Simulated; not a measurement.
Computed with an electronic-structure code, DFT PBE, scalar-relativistic, plane waves, PAW. All cells share a 420 eV cutoff and Γ-centred k meshes spaced at most about 0.3 Å⁻¹ (about 0.25 or finer for metals, 2π included). No spin polarisation.

Each guess is relaxed in cell and atoms at zero pressure, on a coarse mesh first where it starts far from rest and then on a converged one. The steps can't lower the symmetry of the start, but it can rise. Energies are static (0 K, no zero-point motion).

Two unrelaxed guesses for SiGe4W:

A.

```
CELL_PARAMETERS angstrom
3.83828 0.00000 0.00000
0.00000 3.83828 0.00000
0.00000 0.00000 6.74602
ATOMIC_POSITIONS crystal
Si 0.50000 0.50000 0.50000
Ge 0.50000 0.00000 0.00000
Ge 0.00000 0.50000 0.00000
Ge 0.00000 0.00000 0.27370
Ge 0.00000 0.00000 0.72630
W 0.00000 0.00000 0.00000
```

B.

```
CELL_PARAMETERS angstrom
3.72768 0.00000 0.00000
-1.86384 3.22826 0.00000
0.00000 0.00000 7.96900
ATOMIC_POSITIONS crystal
Si 0.00000 0.00000 0.00000
Ge 0.33333 0.66667 0.74077
Ge 0.33333 0.66667 0.25923
Ge 0.66667 0.33333 0.74077
Ge 0.66667 0.33333 0.25923
W 0.00000 0.00000 0.50000
```

Problem. Do they relax into the same structure? If not, which is lower?

Solution. No. B ends lower, by 0.43 eV/atom. A: P4/mmm at 16.6 Å³/atom → P4/mmm at 27.8 Å³/atom; B: P6/mmm at 16.0 Å³/atom → P6/mmm at 17.0 Å³/atom. Counting Ge or Si atoms around W (for each partner element, those within 1.25 times its shortest distance or 1.15 times the sum of covalent radii, where it is the nearest in units of that sum or under 1.3; a plus sign parts groups by distance over the sum of covalent radii), the end of A has W 6 and the end of B has W 2+12. The end of A holds Ge–Ge pairs (shortest 2.32 Å); the end of B holds Ge–Ge chains (shortest 2.52 Å). End of A. Conventional cell: a = 4.793 Å, c = 7.249 Å. Si has 8 Ge at 3.58 Å (long against covalent radii, as for large ions); Ge on a site of symmetry mmm has 2 W at 2.40 Å; around W lie 6 Ge at 2.40–2.46 Å; 1 more site not described. End of B. Conventional cell: a = 4.776 Å, c = 5.171 Å. Si has 2 W at 2.59 Å and 12 Ge at 3.06 Å; Ge is surrounded by 5 Ge at 2.52–2.76 Å, 3 W at 3.03 Å and 3 Si at 3.06 Å; W has 2 Si at 2.59 Å and 12 Ge at 3.03 Å.

Cells without such a test can be saddle points. Shaken at random and relaxed again, the end of A falls into a cell with space group P1 (No. 1), 0.45 eV/atom lower, so it is a saddle point or a shallow minimum. Neither end is the lowest form computed: that has space group P4/mmm (No. 123) and lies 127 meV/atom below the better end. Even the lowest of the cells shown lies +0.51 eV/atom against the elements. Spin–orbit coupling, which can matter for W, is left out. Some types were kept out of the candidates beforehand, so the set may lack a known form.
